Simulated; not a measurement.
All numbers below come from DFT PBE, scalar-relativistic, plane waves, PAW. All cells share a 420 eV cutoff and Γ-centred k meshes spaced at most about 0.3 Å⁻¹ (about 0.25 or finer for metals, 2π included). No spin polarisation.

Temperature and zero-point effects are left out.

Task: Which of these relaxed structures of ScIn₂Se₂ is the lowest in energy?
A.

```xyz
10
Lattice="3.8047 0.0000 0.0000 -1.9024 3.2950 0.0000 0.0000 0.0000 22.0172" Properties=species:S:1:pos:R:3 pbc="T T T"
Sc    0.0000    0.0000    0.0000
Sc    0.0000    0.0000   11.0086
In    1.9024    1.0983   18.0765
In    0.0000    2.1966    3.9407
In    0.0000    2.1966    7.0679
In    1.9024    1.0983   14.9493
Se    1.9024    1.0983    9.4280
Se    0.0000    2.1966   12.5892
Se    0.0000    2.1966   20.4366
Se    1.9024    1.0983    1.5806
```

B.

```xyz
5
Lattice="3.7363 0.0000 0.0000 -1.8682 3.2358 0.0000 0.0000 0.0000 11.2465" Properties=species:S:1:pos:R:3 pbc="T T T"
Sc    0.0000    0.0000    0.0000
In    1.8682    1.0786    4.0518
In    1.8682    1.0786    7.1947
Se    0.0000    2.1572    1.6649
Se    0.0000    2.1572    9.5816
```

Result: A. The other, B, lies 66 meV/atom higher. Forms: A P6_3/mmc; B P-6m2. Counting Se atoms around In and Sc (those within 1.25 times the shortest such distance or 1.15 times the sum of covalent radii, 1.27 where that leaves under three; the shortest distance is added where it exceeds 1.18 times the sum of covalent radii): A has Sc 6, In 3 from 3.2 Å; B has Sc 6, In 3 from 3.2 Å. Both come from invented guesses.

In P-6m2 an odd number of electrons in the primitive cell allows no gap without spin; a larger cell or a magnetic state could open one. A magnetic state wasn't ruled out in cells without spin, among them P-6m2. Cells relaxed within their symmetry can be saddle points. Some types were kept out of the candidates beforehand, so the set may lack a known form.
